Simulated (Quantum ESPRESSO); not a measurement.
# C(110), F on both faces, stepped through the number of layers, part 2 of 10

Aim: how the results for C(110), F on both faces change with the number of layers.

Quantum ESPRESSO 7.5; plane-wave DFT, PBE, GBRV ultrasoft pseudopotentials.

So far. Step 2 (Relaxing cell and ions of the reference):  The last row is no step: it is a fresh SCF in the final cell with a new plane-wave basis, -0 meV from the row before. The relaxed cell has a = 3.572 Å (conventional setting).

**3. Ground state of the reference**

A bulk run at that cell gives the reference energy and levels.

Contents of ref.bulk.in:

```
&control
  prefix = 'ref.bulk'
  outdir = './out'
  pseudo_dir = './pseudo'
  calculation = 'scf'
  tprnfor = .true.
/
&system
  ibrav = 0
  nat = 4
  ntyp = 1
  ecutwfc = 40
  ecutrho = 200
  occupations = 'smearing'
  smearing = 'fd'
  degauss = 0.002
  nbnd = 12
/
&electrons
  conv_thr = 1e-09
  mixing_beta = 0.4
  electron_maxstep = 120
/
ATOMIC_SPECIES
  C   12.0110  c_pbe_v1.2.uspp.F.UPF
CELL_PARAMETERS angstrom
  3.57151697800000 0.00000000000000 0.00000000000000
  0.00000000000000 2.52546584100000 0.00000000000000
  0.00000000000000 0.00000000000000 2.52546584100000
ATOMIC_POSITIONS crystal
  C   0.000000000000 0.000000000000 0.000000000000
  C   0.250000009500 0.500000000000 0.000000000000
  C   0.500000000000 0.500000000000 0.500000000000
  C   0.749999990500 0.000000000000 0.500000000000
K_POINTS automatic
  6 9 9 0 0 0
```

The run is started by

```sh
> OMP_NUM_THREADS=1 mpirun -n 4 pw.x -nk 4 -in ref.bulk.in > ref.bulk.out
```

The program printed:

```text
[banner, memory and clock lines left out]
Program PWSCF v.7.5 starts
[citation notice left out]

[...]
Message from routine setup:
[...]
bravais-lattice index     =            0
     lattice parameter (alat)  =       6.7492  a.u.
     unit-cell volume          =     153.7207 (a.u.)^3
     number of atoms/cell      =            4
     number of atomic types    =            1
     number of electrons       =        16.00
     number of Kohn-Sham states=           12
     kinetic-energy cutoff     =      40.0000  Ry
     charge density cutoff     =     200.0000  Ry
     scf convergence threshold =      1.0E-09
     mixing beta               =       0.4000
     number of iterations used =            8  plain     mixing
     Exchange-correlation= SLA  PW   PBE  PBE
                           (   1   4   3   4   0   0   0)

[...]
PseudoPot. # 1 for C  read from file:
     ./pseudo/c_pbe_v1.2.uspp.F.UPF
     Pseudo is Ultrasoft + core correction, Zval =  4.0
     Generated by new atomic code, or converted to UPF format
     Using radial grid of  721 points,  4 beta functions with:
                l(1) =   0
                l(2) =   0
                l(3) =   1
                l(4) =   1
     Q(r) pseudized with  8 coefficients,  rinner =    1.100   1.100   1.100

     atomic species   valence    mass     pseudopotential
     C                 4.00    12.01100     C ( 1.00)

      8 Sym. Ops. (no inversion) found

[...]
number of k points=    60  Fermi-Dirac smearing, width (Ry)=  0.0020
[...]
Dense  grid:     7387 G-vectors     FFT dimensions: (  32,  24,  24)

     Smooth grid:     5271 G-vectors     FFT dimensions: (  27,  20,  20)

     Initial potential from superposition of free atoms

     starting charge      15.9998, renormalised to      16.0000
     Starting wfcs are   16 randomized atomic wfcs

     per-process dynamical memory:    10.5 Mb

     Self-consistent Calculation

     iteration #  1     ecut=    40.00 Ry     beta= 0.40
     Davidson diagonalization with overlap
     ethr =  1.00E-02,  avg # of iterations =  2.6

     total energy              =     -45.93671376 Ry
     estimated scf accuracy    <       0.22642719 Ry

     iteration #  2     ecut=    40.00 Ry     beta= 0.40
[...]
total energy              =     -45.91705643 Ry
     estimated scf accuracy    <       0.05958695 Ry

     iteration #  3     ecut=    40.00 Ry     beta= 0.40
[...]
total energy              =     -45.92225983 Ry
     estimated scf accuracy    <       0.00052117 Ry

     iteration #  4     ecut=    40.00 Ry     beta= 0.40
[...]
total energy              =     -45.92243596 Ry
     estimated scf accuracy    <       0.00004470 Ry

     iteration #  5     ecut=    40.00 Ry     beta= 0.40
[...]
total energy              =     -45.92244391 Ry
     estimated scf accuracy    <       0.00000120 Ry

     iteration #  6     ecut=    40.00 Ry     beta= 0.40
[...]
total energy              =     -45.92244418 Ry
     estimated scf accuracy    <       0.00000016 Ry

     iteration #  7     ecut=    40.00 Ry     beta= 0.40
[...]
total energy              =     -45.92244420 Ry
     estimated scf accuracy    <          1.1E-09 Ry

     iteration #  8     ecut=    40.00 Ry     beta= 0.40
[...]
End of self-consistent calculation

          k = 0.0000 0.0000 0.0000 (   673 PWs)   bands (ev):

    -8.1260   0.5543   0.5543   7.0005   7.0005  13.2740  13.2740  13.2741
    18.0453  18.0453  18.8554  18.8555

          k = 0.0000 0.0000 0.1571 (   657 PWs)   bands (ev):

    -7.8990   0.6244   0.7583   5.9661   7.1899  12.1101  12.4076  13.1326
    18.2298  19.0859  19.5183  19.5820

[...]
the Fermi energy is    14.8067 ev

!    total energy              =     -45.92244421 Ry
     estimated scf accuracy    <          4.8E-10 Ry
     smearing contrib. (-TS)   =       0.00000000 Ry
     internal energy E=F+TS    =     -45.92244421 Ry

     The total energy is F=E-TS. E is the sum of the following terms:
     one-electron contribution =      16.01425322 Ry
     hartree contribution      =       3.87407323 Ry
     xc contribution           =     -14.73010319 Ry
     ewald contribution        =     -51.08066747 Ry

     convergence has been achieved in   8 iterations

     Forces acting on atoms (cartesian axes, Ry/au):

     atom    1 type  1   force =     0.00000000    0.00000000    0.00000000
     atom    2 type  1   force =    -0.00000033    0.00000000    0.00000000
     atom    3 type  1   force =     0.00000000    0.00000000    0.00000000
     atom    4 type  1   force =     0.00000033    0.00000000    0.00000000

     Total force =     0.000000     Total SCF correction =     0.000016
     SCF correction compared to forces is large: reduce conv_thr to get better values

[...]
```

It took 1.8 s on 4 MPI ranks of Arm Neoverse V2, shared host; peak memory 0.09 GiB; 6.7 s of CPU time.

Read from the output:

```
free energy                          : -624.8067 eV
valence top, on the run's zero       : 13.27 eV
conduction bottom, on the run's zero : 17.43 eV
gap by band count                    : 4.161 eV
```

(Part 2 of 10 ends here.)

[Logs are printed without paths, hosts, clocks, repeated set-up lines and the standing remarks that a program may print on its own settings, such as how far it seeks lower states.]

[Hosts, paths, dates, database ids (printed as entryN), source tags and the programs' standing remarks are cut or masked in the printed files.]

[Maps of the electrostatic potential energy from the unnamed code leave out the sawtooth potential of an applied field or a dipole correction, so their vacuum need not be flat; planar profiles and work functions include it.]
